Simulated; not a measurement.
LaCo₂B₂: relax at fixed volume, PBE, starting moments under 0.1 μB (computed with an electronic-structure code, plane waves, PAW)

Launched as:

```bash
dft run input.yaml --threads 8 --pin off --max-ram 12288MiB --backend cpu --events-out ev --progress --plain --runs-dir out
```

Input file:

```yaml
crystal:
  lattice:
    - [-1.8556187608, 1.8556187608, 4.8595164581]
    - [1.8556187608, -1.8556187608, 4.8595164581]
    - [1.8556187608, 1.8556187608, -4.8595164581]
  atoms:
    - { symbol: La, position: [0.0, 0.0, 0.0] }
    - { symbol: Co, position: [0.75, 0.25, 0.5], spin: 0.05 }
    - { symbol: Co, position: [0.25, 0.75, 0.5], spin: -0.05 }
    - { symbol: B, position: [0.374, 0.374, 0.0] }
    - { symbol: B, position: [0.626, 0.626, 0.0] }
basis:
  ecutwfc: 420
  ecutrho_ratio: 4
kpoints:
  mp_grid: { grid: [8, 8, 8] }
hamiltonian:
  xc: pbe
scf:
  occupations: { method: gaussian, width: 0.05 }
  lower_state_search: "off"
output:
  forces: true
  stress: true
  eigenvalues: true
  populations: true
magnetization:
  spin_polarized: true
relax:
  f_tol: 0.015
  max_steps: 40
  cell: { stress_tol: 0.15, fix: [volume] }
checkpoint:
  read: start.run
  write: ck
  compress: false
  write_wavefunctions: false
  write_every: 100000
```

start.run holds the converged state of an earlier run of the same cell (PBE, antiparallel start, 8×8×8 mesh).

Q: What does this run give?

A: gap on the mesh zero (metallic on this mesh); pressure -1.0 GPa; final cell a = 5.756 Å, b = 5.756 Å, c = 5.756 Å, α = 143.55°, β = 143.55°, γ = 52.50°.

Output (shortened):

```
La: projections on atomic orbitals take those of the free atom [Kr 4d10] 4f0 5s2 5p6 5d1 6s2, of charge +0.00 (hamiltonian.pseudopotentials.projection_atoms); the dataset's partial waves leave at most 1.9e-5 of an orbital's norm unspanned inside its sphere
Engine: dft, x86_64-unknown-linux-gnu
Crystal: 5 atoms, lattice volume = 66.931 Å³
Basis set: ecut = 420 eV, 1317 PW (Γ), FFT grids on a1+a3, a2+a3, a3, exchange–correlation on 50×50×80 points (8 copies of the dense FFT grid, shifted against one another)
Symmetry: 8 space group operations
Space group: I-4m2 (ITA 119), of the structure as read, at distance tolerance 4.1e-5 Å
[…]
--- Stress (GPa, compression-positive) ---
       -0.990222       0.000000       0.000000
        0.000000      -0.990222       0.000000
        0.000000       0.000000      -0.975152
  P = ⅓ Tr σ = -0.9852 GPa (-9.852 kbar)
--- Relaxed structure (7 steps of the walk, 7 accepted, 2 SCFs on fresh bases) ---
  F+E_penalty+E_count = -16816.64795399 eV   max|allowed force component| = 2.213e-5 eV/Å   (the final SCF, on the basis selected at the relaxed cell)
  cell:  # Å, volume = 66.9315 Å³
    - [-1.800321150291533, 1.800321150291533, 5.16262522957436]
    - [1.800321150291533, -1.800321150291533, 5.16262522957436]
    - [1.800321150291533, 1.800321150291533, -5.16262522957436]
  atoms:
    - { symbol: La, position: [6.972158275888083e-23, 6.972158275917533e-23, 2.296333757759428e-34] }
    - { symbol: Co, position: [0.75, 0.25000000000000006, 0.5] }
    - { symbol: Co, position: [0.25000000000000006, 0.75, 0.5] }
    - { symbol: B, position: [0.3324131592605447, 0.3324131592605447, 3.568503630877058e-33] }
    - { symbol: B, position: [0.6675868407394553, 0.6675868407394553, 6.302124936673583e-33] }
--- Löwdin populations: 5 sites ---
  site symbol       q [e]    m [muB]
     0     La     10.6621    -0.0000
     1     Co     16.3439     0.0000
     2     Co     16.3439    -0.0000
     3      B      3.7149    -0.0000
     4      B      3.7149    -0.0000
  spilling = 0.004318 (of n_electrons = 51.000000)
```

Time: 100 s on 8 threads of Intel(R) Xeon(R) Processor @ 2.50GHz (Skylake/Cascade Lake), on a shared host, peak memory 0.66 GiB, from a saved state.

Caveats: spin–orbit coupling is left out; starting moments were lost; the cell was built on a prototype listed for this compound, which may not be its ambient form; the run went on from an earlier run's state, and no lower one was sought.
